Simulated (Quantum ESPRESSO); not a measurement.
The system is Ta3H.

```
Ta H
1.0
    -2.57402    2.57402    2.57402
     2.57402   -2.57402    2.57402
     2.57402    2.57402   -2.57402
Ta H
3 1
Direct
  0.50000 0.50000 0.00000
  0.50000 0.00000 0.50000
  0.00000 0.50000 0.50000
  0.00000 0.00000 0.00000
```

The cell was built by a generator and needn't be a form met in nature.

Program: Quantum ESPRESSO 7.5. Alike in all runs: task single point; potentials or basis SSSP 1.3 efficiency PBE; no spin polarisation; cell as given; k mesh 7 × 7 × 7; cutoff (eV) 816; smearing fermi-dirac 0.05 eV.

Question: Order these runs on this cell by their pressure, lowest first.
A. level PBEsol+U; U Ta d U = 6 eV; mixing beta 0.3
B. level PBEsol; mixing beta 0.5
C. level PBEsol+U; U Ta d U = 2 eV; mixing beta 0.3
D. level PBEsol+U; U Ta d U = 8 eV; mixing beta 0.3
E. level PBEsol+U; U Ta d U = 5 eV; mixing beta 0.3

Answer: B (-4.6 GPa), C (-2.4 GPa), E (3.0 GPa), A (5.4 GPa), D (15.3 GPa).

Caveats: the potentials were made for another functional, which shifts forces and pressure; U without spin polarisation on a metal has little footing (some runs); the U is typed as a test and isn't derived for this compound (some runs).

Wall times with 4 atoms in the input: PBEsol single point, 36 s; PBEsol+U single point (4 runs), 64 s to 1.7 min each. They ran on one thread of Intel Xeon 6975P-C (Granite Rapids). Launch command of the longest: `OMP_NUM_THREADS=1 pw.x -in pw.in > pw.out`. Each time covers all that its run computed. The hosts were shared, so the times are rough.
